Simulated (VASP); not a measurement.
# GaN: electric field gradients with PBE

GaN:

```xyz
2
Lattice="0.0000 1.9925 1.9925 1.9925 0.0000 1.9925 1.9925 1.9925 0.0000" Properties=species:S:1:pos:R:3 pbc="T T T"
Ga    1.9925    1.9925    1.9925
N     0.0000    0.0000    0.0000
```

Measurements of this composition are mostly on another form, of space group No. 186.

| Item | Value |
| --- | --- |
| Program | VASP 6.6.1 |
| Task | electric field gradients |
| Functional | PBE |
| Potentials or basis | VASP PAW PBE potentials, release 64 (Ga_d, N) |
| Cutoff | 520 eV |
| k mesh | 12 × 12 × 12 |
| Occupations | fermi-dirac, width 0.02 eV |
| Spin | no spin polarisation |
| Dipole correction | no |
| Further INCAR settings | ALGO = Normal; EDIFF = 1e-08; NBANDS = 16 |

The pressure is 70.3 GPa. The band gap on the k mesh is 1.81 eV, indirect (least direct gap 5.21 eV).

Levels at points of the mesh, in eV from the valence-band top:
```tsv
k point	band 7	band 8	band 9	band 10	band 11	band 12
(0.00, 0.00, 0.00)	-0.75	-0.75	-0.75	4.46	15.81	15.81
(0.50, 0.00, 0.00)	-9.15	-0.14	-0.14	5.47	10.15	10.15
(0.50, 0.50, 0.00)	-8.61	-3.77	-3.77	1.81	8.04	13.79
```

Electric field gradients, principal values (V/Å²):
```
atom    Vxx    Vyy     Vzz
1 Ga  0.002  0.002  -0.004
 2 N  0.000  0.000   0.000
```

It took 12 s on 1 thread of Intel(R) Xeon(R) Platinum 8488C (Sapphire Rapids), on a shared host, peak memory 0.15 GiB.

Caveat: the pressure on the cell as given is tens of GPa. Expect the measured gap to be larger: semilocal functionals such as PBE lack the derivative discontinuity.
